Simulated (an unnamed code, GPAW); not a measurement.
# SiS$_{2}$ with PBE in single-zeta orbitals from a Python script

These are simulated results from GPAW 26.7.0, not measurements. The cell was built from a prototype and was relaxed with r2SCAN in plane waves (unnamed code). It may be hypothetical. It is a single sheet, repeated along a and b, with vacuum along c. All runs are without spin polarisation.

In-plane lattice: a = 3.288 Å, b = 3.288 Å, γ = 120.0°; thickness between the outer nuclei 2.62 Å. Si is surrounded by 6 S at 2.31 Å; S is surrounded by 3 Si at 2.31 Å.

The basis is minimal: single zeta, one radial function for each shell that the log's basis lists. It describes the filled bands fairly and the empty ones poorly.

Input script:

```python
import json
from ase import Atoms
from gpaw import GPAW, PW, FermiDirac

atoms = Atoms(['Si', 'S', 'S'],
              cell=[[3.288183, 0.0, -0.0], [-1.644092, 2.84765, -0.0], [-0.0, -0.0, 28.983113]],
              scaled_positions=[[0.0, -0.0, 0.310526], [0.333333, 0.666667, 0.355766], [0.666667, 0.333333, 0.265285]],
              pbc=True)
calc = GPAW(mode='lcao', basis='sz(dzp)', h=0.2, xc='PBE', kpts={'size': (6, 6, 1), 'gamma': True},
            occupations=FermiDirac(0.02), maxiter=100, legacy_gpaw=True, txt='gpaw.txt')
atoms.calc = calc
res = {'energy': atoms.get_potential_energy(force_consistent=True)}
res['electrons'] = calc.get_number_of_electrons()
res['k'] = calc.get_ibz_k_points().tolist()
res['levels'] = [calc.get_eigenvalues(kpt=i).tolist() for i in range(len(res['k']))]
points = [[0.0, 0.0, 0.0], [0.5, 0.0, 0.0], [0.333333, 0.333333, 0.0], [0.0, 0.140625, 0.0], [0.0, 0.5, 0.0]]
bands = calc.fixed_density(kpts=points, symmetry='off', txt='bands.txt')
res['points'] = [bands.get_eigenvalues(kpt=i).tolist() for i in range(len(points))]
json.dump(res, open('results.json', 'w'))
print('free energy (eV):', round(res['energy'], 5))
```

Command: `python run.py`.

The log gpaw.txt, trimmed of paths, versions and times, then the last line on the terminal. An iter line gives the energy in eV and the logarithms of the changes of orbitals (plane waves alone) and density (c: converged):

```
___ ___ ___ _ _ _
 |   |   |_  | | | |

 | | | | | . | | | |

 |__ |  _|___|_____|  26.7.0
 |___|_|

Input parameters:
  basis: sz(dzp)
  h: 0.2
  kpts: {gamma: True,
         size: (6, 6, 1)}
  maxiter: 100
  mode: lcao
  occupations: {fixmagmom: False,
                name: fermi-dirac,
                width: 0.02}
  xc: PBE

System changes: positions, numbers, cell, pbc, initial_charges, initial_magmoms

Initialize ...

species:
  Si:
    name:    Silicon
    Z:       14.0
    valence: 4
    core:    10
    charge:  0.0  # [|e|]
    compensation charges:
      type: gauss
      rc: 0.33  # [Å]
      lmax: 2
    cutoffs:
      filter: 1.86  # [Å]
      core: 2.06  # [Å]
    projectors
    | kind |    occ | energy [eV] | rcut [Å] |

    |------|--------|-------------|----------|

    |   3s |  2.000 |     -10.812 |    1.058 |

    |   3p |  2.000 |      -4.081 |    1.058 |

    |    s |        |      16.399 |    1.058 |

    |    p |        |      23.130 |    1.058 |

    |    d |        |       0.000 |    1.058 |

    LCAO basis set for Si:
      Name: sz(dzp)
      Number of radial functions: 2
      Number of spherical harmonics: 4
        l=0, rc=6.8594 Bohr: 3s-sz confined orbital
        l=1, rc=9.0625 Bohr: 3p-sz confined orbital
      Number of RI-basis functions 0

  S:
    name:    Sulfur
    Z:       16.0
    valence: 6
    core:    10
    charge:  0.0  # [|e|]
    compensation charges:
      type: gauss
      rc: 0.24  # [Å]
      lmax: 2
    cutoffs:
      filter: 1.77  # [Å]
      core: 1.66  # [Å]
    projectors
    | kind |    occ | energy [eV] | rcut [Å] |

    |------|--------|-------------|----------|

    |   3s |  2.000 |     -17.254 |    0.974 |

    |   3p |  4.000 |      -7.008 |    0.979 |

    |    s |        |       9.957 |    0.974 |

    |    p |        |      20.203 |    0.979 |

    |    d |        |       0.000 |    0.900 |

    LCAO basis set for S:
      Name: sz(dzp)
      Number of radial functions: 2
      Number of spherical harmonics: 4
        l=0, rc=5.5156 Bohr: 3s-sz confined orbital
        l=1, rc=6.9375 Bohr: 3p-sz confined orbital
      Number of RI-basis functions 0

Reference energy: -29601.584045  # eV

Spin-paired calculation

Convergence criteria:
 Maximum [total energy] change in last 3 cyles: 0.0005 eV / valence electron
 Maximum integral of absolute [dens]ity change: 0.0001 electrons / valence electron
 Maximum integral of absolute [eigenst]ate change: 4e-08 eV^2 / valence electron
 Maximum number of scf [iter]ations: 100
 (Square brackets indicate name in SCF output, whereas a 'c' in
 the SCF output indicates the quantity has converged.)

Symmetries present (total): 1

  ( 1  0  0)
  ( 0  1  0)
  ( 0  0  1)

36 k-points: 6 x 6 x 1 Monkhorst-Pack grid + [1/12,1/12,0.000000]
20 k-points in the irreducible part of the Brillouin zone
       k-points in crystal coordinates                weights
   0:     0.00000000    0.00000000    0.00000000          1/36
   1:     0.00000000    0.16666667    0.00000000          2/36
   2:     0.00000000    0.33333333    0.00000000          2/36
   3:     0.00000000    0.50000000    0.00000000          1/36
   4:     0.16666667   -0.33333333    0.00000000          2/36
   5:     0.16666667   -0.16666667    0.00000000          2/36
   6:     0.16666667    0.00000000    0.00000000          2/36
   7:     0.16666667    0.16666667    0.00000000          2/36
   8:     0.16666667    0.33333333    0.00000000          2/36
   9:     0.16666667    0.50000000    0.00000000          2/36
          ...
  19:     0.50000000    0.50000000    0.00000000          1/36

Wave functions: LCAO
  Diagonalizer: Serial LAPACK
  Atomic Correction: dense with blas
  Data-type: complex

Occupation numbers: Fermi-Dirac:
  width: 0.0200  # eV

Eigensolver
   LCAO using direct dense diagonalizer

Densities:
  Coarse grid: 16*16*144 grid
  Fine grid: 32*32*288 grid
  Total Charge: 0.000000

Density mixing:
  Method: separate
  Backend: msr1
  Linear mixing parameter: 0.05
  old densities: 10
  Width of damping distribution: 1.1
  Damping of long wavelength oscillations: 20

Hamiltonian:
  XC and Coulomb potentials evaluated on a 32*32*288 grid
  Using the PBE Exchange-Correlation functional
  Interpolation: tri-quintic (5. degree polynomial)
  Poisson solver: FastPoissonSolver using
    Stencil: 8*3+1=25 point O(h^6) finite-difference Laplacian
    FFT axes: [np.int64(0), np.int64(1), np.int64(2)]
    FST axes: []

XC parameters: PBE with 2 nearest neighbor stencil

Total number of cores used: 1

Number of atoms: 3
Number of atomic orbitals: 12
Number of bands in calculation: 12
Number of valence electrons: 16
Bands to converge: occupied
Positions:
   0 Si     0.000000    0.000000    9.000010    ( 0.0000,  0.0000,  0.0000)
   1 S     -0.000002    1.898434   10.311206    ( 0.0000,  0.0000,  0.0000)
   2 S      1.644093    0.949216    7.688785    ( 0.0000,  0.0000,  0.0000)

Unit cell:
           periodic     x           y           z      points  spacing
  1. axis:    yes    3.288183    0.000000   -0.000000    16     0.1780
  2. axis:    yes   -1.644092    2.847650   -0.000000    16     0.1780
  3. axis:    yes   -0.000000   -0.000000   28.983113   144     0.2013

  Lengths:   3.288183   3.288183  28.983113
  Angles:   90.000000  90.000000 120.000008

Effective grid spacing dv^(1/3) = 0.1945

iter:   1   -11.496713        c
iter:   2   -11.213803        c -0.97
iter:   3   -10.180443        c -1.03
iter:   4   -10.157651        c -1.61
iter:   5   -10.149817        c -1.90
iter:   6   -10.149695c       c -2.89
iter:   7   -10.149683c       c -3.28
iter:   8   -10.149682c       c -4.06c

Converged after 8 iterations.

Energy contributions relative to reference atoms: (reference = -29601.584045)

Kinetic:        +52.339913
Potential:      -43.532556
External:        +0.000000
XC:             -19.042572
Entropy (-ST):   -0.000000
Local:           +0.085532
SIC:             +0.000000
--------------------------
Free energy:    -10.149682
Extrapolated:   -10.149682

Showing only first 2 kpts
 Kpt  Band  Eigenvalues  Occupancy
  0     6     -5.40709    2.00000
  0     7     -5.40622    2.00000
  0     8     -1.77499    0.00000
  0     9     -0.58479    0.00000

  1     6     -5.56301    2.00000
  1     7     -5.13704    2.00000
  1     8     -1.50261    0.00000
  1     9      0.19237    0.00000

Fermi level: -3.53109

Gap: 2.052 eV
Transition (v -> c):
  (s=0, k=1, n=7, [0.00, 0.17, 0.00]) -> (s=0, k=16, n=8, [0.50, 0.00, 0.00])
Direct/indirect transitions are different
Direct gap: 2.495 eV
Transition at: (s=0, k=16, n=7, [0.50, 0.00, 0.00])

free energy (eV): -10.14968
```

The gap in the log is over the mesh alone; results.json adds the listed points. PBE in single-zeta orbitals gives a gap of 2.05 eV. On the same cell, plane-wave PBE (unnamed code, 12×12×1 k points and the special points) gives a gap of 1.43 eV and r2SCAN a gap of 1.80 eV; on shared hosts these took about 5.3 and 15 core-seconds on the 3-atom cell. Semilocal gaps usually lie below measured ones.
